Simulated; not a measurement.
**What a trial cell of LiSi relaxes into**

These are results of DFT PBE, scalar-relativistic, plane waves, PAW, not measurements.

LiSi was placed on the FeSi (B20) structure type (P2_13, No. 198), with Li in place of Fe, at a guessed volume.

The final relaxation ran on this input, with the default PAW datasets:

```yaml
crystal:
  lattice:
    - [4.9211670326, 0.0, 0.0]
    - [0.0, 4.9211670326, 0.0]
    - [0.0, 0.0, 4.9211670326]
  atoms:
    - { symbol: Li, position: [0.134, 0.134, 0.134] }
    - { symbol: Li, position: [0.366, 0.866, 0.634] }
    - { symbol: Li, position: [0.634, 0.366, 0.866] }
    - { symbol: Li, position: [0.866, 0.634, 0.366] }
    - { symbol: Si, position: [0.8445, 0.8445, 0.8445] }
    - { symbol: Si, position: [0.6555, 0.1555, 0.3445] }
    - { symbol: Si, position: [0.3445, 0.6555, 0.1555] }
    - { symbol: Si, position: [0.1555, 0.3445, 0.6555] }
basis:
  ecutwfc: 420
kpoints:
  mp_grid: { grid: [8, 8, 8] }
hamiltonian:
  xc: pbe
scf:
  occupations: { method: gaussian, width: 0.1 }
output:
  forces: true
  stress: true
  eigenvalues: true
relax:
  adjacent_minimum: "off"
  f_tol: 0.01
  max_steps: 80
  cell: { stress_tol: 0.05 }
```

Launched as:

```bash
dft run input.yaml --threads 1 --pin off --max-ram 2560MiB --backend cpu --events-out ev --progress --plain --runs-dir out
```

The run took 61 s on 1 thread of Intel(R) Xeon(R) Platinum 8259CL CPU @ 2.50GHz (Skylake/Cascade Lake), with other jobs on the host, peak memory 0.46 GiB.

The program printed at the end:

```
SCF converged after 5 iterations
Free energy (F): -3361.405865 eV
Harris-Foulkes:  -3361.405865 eV  (|F-HF|=3.64e-12)
Internal energy: -3361.394817 eV  (E = F + TS)
E sigma→0 (E₀):  -3361.400341 eV
Entropy (-TS):   -0.011048 eV (-1.381 meV/atom)
Fermi energy:    6.177846 eV
--- Per-component energies (eV) ---
  E_band       = -281.589854
  E_kinetic    = 245.027041
  E_local      = -482.088897  (includes V_loc(G=0)·N_el)
  E_nonlocal   = -29.065650
  E_hartree    = 142.500579
  E_xc         = -263.562136
  E_vxc        = -241.991453  (∫ρ·V_xc dr)
  E_paw        = -2132.887782  (= ΣΔE_a)
  E_vpaw       = -58.472096  (= ΣTr[D̂ρ^β])
  E_aug_tail   = 0.000053  (compensation charges beyond the density's cutoff)
  E_ewald      = -841.318027
  E_smearing   = -0.011048  (= −TS)
  E_closure    = 0.000000  (closes the sum)
  Σ components = -3361.405865   (vs F -3361.405865, Δ=0.00e0)
--- Forces (eV/Å), atoms counted from 1 ---
  atom   1  Li    -0.00687583    -0.00687583    -0.00687583
  atom   2  Li     0.00687583     0.00687583    -0.00687583
  atom   3  Li    -0.00687583     0.00687583     0.00687583
  atom   4  Li     0.00687583    -0.00687583     0.00687583
  atom   5  Si     0.00130716     0.00130716     0.00130716
  atom   6  Si    -0.00130716    -0.00130716     0.00130716
  atom   7  Si     0.00130716    -0.00130716    -0.00130716
  atom   8  Si    -0.00130716     0.00130716    -0.00130716
  max |Σ_I F_I| component: 6.25e-17 eV/Å
--- Stress (GPa, compression-positive) ---
       -0.023945       0.000000       0.000000
        0.000000      -0.023945       0.000000
        0.000000       0.000000      -0.023945
  P = ⅓ Tr σ = -0.0239 GPa (-0.239 kbar)
--- Relaxed structure (3 steps of the walk, 3 accepted, 1 SCFs on fresh bases) ---
  F+E_penalty+E_count = -3361.40586502 eV   max|allowed force component| = 6.876e-3 eV/Å   (the final SCF, on the basis selected at the relaxed cell)
  cell:  # Å, volume = 115.8878 Å³
    - [4.875427, 0.000000, 0.0]
    - [0.000000, 4.875427, 0.000000]
    - [0.000000, 0.000000, 4.875427]
  atoms:
    - { symbol: Li, position: [0.148577, 0.148577, 0.148577] }
    - { symbol: Li, position: [0.351423, 0.851423, 0.648577] }
    - { symbol: Li, position: [0.648577, 0.351423, 0.851423] }
    - { symbol: Li, position: [0.851423, 0.648577, 0.351423] }
    - { symbol: Si, position: [0.855071, 0.855071, 0.855071] }
    - { symbol: Si, position: [0.644929, 0.144929, 0.355071] }
    - { symbol: Si, position: [0.355071, 0.644929, 0.144929] }
    - { symbol: Si, position: [0.144929, 0.355071, 0.644929] }
```

Absolute energies hang on the potentials; compare differences alone.

The result has space group P2_13 (No. 198). Around Li lie 7 Si at 2.48–2.65 Å and 6 Li at 3.00 Å; around Si lie 7 Li at 2.48–2.65 Å and 6 Si at 3.00 Å.

Against the elements it lies at 0.07 eV/atom. Energies over the elements count from the elements' standard structures at the same level, with no empirical corrections.

The k mesh leaves about 4 meV/atom of noise in metals.

A structure relaxed within its symmetry needn't be a true minimum.